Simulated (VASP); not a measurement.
Runs of VASP 6.6.1 on DyTe. The structure is cubic, space group Fm-3m (No. 225). The conventional cell has a = 6.092 Å, b = 6.092 Å, c = 6.092 Å, α = 90.00°, β = 90.00°, γ = 90.00°. Dy (site symmetry m-3m) has 6 Te at 3.05 Å as nearest neighbours. Around Te (site symmetry m-3m) lie 6 Dy at 3.05 Å. The cell comes from a database or a generator and needn't be the stable form of this composition.

| spin | U | fixed moment (μB) | gap on the mesh (eV) | pressure (GPa) | moment (μB) |
| --- | --- | --- | --- | --- | --- |
| collinear, zero start | Dy f U = 2 eV | - | none | 5.8 | (a) |
| collinear, random start | Dy f U = 5 eV | - | none | 3.3 | 4.56 |
| collinear, ferromagnetic start | Dy f U = 5 eV | 4 | - | 9.7 | 4.00 |
| collinear, ferromagnetic start | Dy f U = 2 eV | - | none | 5.7 | (c) |
| collinear, zero start | Dy f U = 5 eV | - | none | 9.4 | (b) |

Alike in all rows: task single point; level PBE+U; potentials or basis VASP PAW PBE potentials, release 64 (Dy, Te); cell as given; k mesh 5 × 5 × 5; cutoff (eV) 520; smearing gaussian 0.05 eV.

Q: Estimate the missing entries.

A: (a) 0.00; (b) 4.10; (c) 4.38.

Caveats: the magnetic or orbital state may not be the lowest; spin-orbit coupling is left out, which moves the levels of the heavy elements; the total moment is fixed, so each spin has its own Fermi level (some runs).

A k mesh can miss the band edges, and the runs leave out spin-orbit coupling on Dy, Te.

A gap of «none» marks a metal or a gap under the smearing width.

Timing: 5 timed runs behind this (PBE+U single point; inputs of 2 atoms) needed 37 s to 1.7 min of wall time each (median 58 s), on one MPI rank of Intel Xeon Platinum 8488C (Sapphire Rapids). Launch command: `mpirun -np 1 vasp_std > vasp.out`. The hosts were shared, so the times are rough.
